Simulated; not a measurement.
A series in volume per atom on Ca₃PbO

All results are calculated. Density functional energy, stress (positive in compression), forces and moments (in spheres) of a cell at fixed atoms, energy at zero smearing over the elements' standard states in the same functional; plane waves with PAW datasets, Gamma-centred k mesh.

Cell of the first row (space group Pm-3m, No. 221):
```
CELL_PARAMETERS angstrom
4.67100 0.00000 0.00000
0.00000 4.67100 0.00000
0.00000 0.00000 4.67100
ATOMIC_POSITIONS crystal
Ca 0.50000 0.00000 0.50000
Ca 0.50000 0.50000 0.00000
Ca 0.00000 0.50000 0.50000
Pb 0.00000 0.00000 0.00000
O 0.50000 0.50000 0.50000
```

Settings of every row: functional PBE; dispersion none; spin none; wave cutoff 420 eV; k mesh 8x8x8; occupations gaussian; smearing width 0.1 eV.

Limits: no spin-orbit coupling, which can matter with elements this heavy; the cell comes from a prototype or a list of computed structures and needn't be the stable phase.

Limits of some rows: a crossing between the sampled k points may be missed (row 7).

| row | volume per atom (Å³) | energy over elements (eV/atom) | pressure (GPa) |
| --- | --- | --- | --- |
| 1 | 20.383 | ? | ? |
| 2 | 21.078 | -1.5186 | 5.92 |
| 3 | 21.773 | -1.5391 | 3.61 |
| 4 | 22.467 | -1.5504 | 1.64 |
| 5 | 23.857 | -1.5505 | -1.46 |
| 6 | 24.552 | -1.5414 | -2.67 |
| 7 | 25.479 | -1.5219 | -4.02 |

Question: what energy over elements and pressure should row 1 give?

Worked fit of energy over elements. Take u = (V_r/V)^(2/3) − 1 with V_r = 23.162 Å³ an atom, which is twice the finite (Eulerian) strain; such expansions in the strain, on which the Birch-Murnaghan equation of state is built, carry the rest volume and the bulk modulus. The shown rows have u = 0.06487, 0.04209, 0.02052, -0.01952, -0.03811, -0.06158. Least squares give energy over elements = −1.55379 − 0.0067 × u + 8.384 × u² + 1.29 × u³ eV/atom; a parabola predicts inner rows, each left out in turn, worse (root mean square 0.00012 against 4.9e-05 eV/atom). All shown rows lie on it to the printed digit. Its lowest point lies at u = 0.0004, or V = 23.15 Å³ an atom, and the curvature there gives the bulk modulus at fixed shape and fractions, B = (4/9)(1 + u)² E″(u)/V = 51.6 GPa. The withheld row has u = 0.08894, so the fit gives −1.55379 − 0.0067 × (0.08894) + 8.384 × (0.08894)² + 1.29 × (0.08894)³ = -1.4872 eV/atom.

The calculation gave -1.4872 eV/atom. The fit meets it to the printed digit. This row lies beyond the range of the fit.

Worked fit of pressure. Take u = (V_r/V)^(2/3) − 1 with V_r = 23.162 Å³ an atom, which is twice the finite (Eulerian) strain; such expansions in the strain, on which the Birch-Murnaghan equation of state is built, carry the rest volume and the bulk modulus. The shown rows have u = 0.06487, 0.04209, 0.02052, -0.01952, -0.03811, -0.06158. Least squares give pressure = −0.032 + 77.14 × u + 213.1 × u² + 191 × u³ GPa; a parabola predicts inner rows, each left out in turn, worse (root mean square 0.017 against 0.0056 GPa). All shown rows lie on it to the printed digit. The pressure vanishes at u = 0.0004, or V = 23.15 Å³ an atom, and there the bulk modulus at fixed shape and fractions is B = −V dP/dV = (2/3)(1 + u) dP/du = 51.6 GPa. The withheld row has u = 0.08894, so the fit gives −0.032 + 77.14 × (0.08894) + 213.1 × (0.08894)² + 191 × (0.08894)³ = 8.65 GPa.

The calculation gave 8.64 GPa. The fit lies 0.01 GPa (0.079 % of the column's range) above it, one unit of the last digit. This row lies beyond the range of the fit.

Run times: 7 timed runs behind this (PBE single point; inputs of 5 atoms) needed 10 to 14 s of wall time each (median 13 s), on one thread of Arm Neoverse N1. Launch command: `dft run input.yaml --threads 1 --pin off --max-ram 2560MiB --backend cpu --events-out ev --progress --plain --runs-dir out`. The hosts were shared with other jobs. The program was a development build.
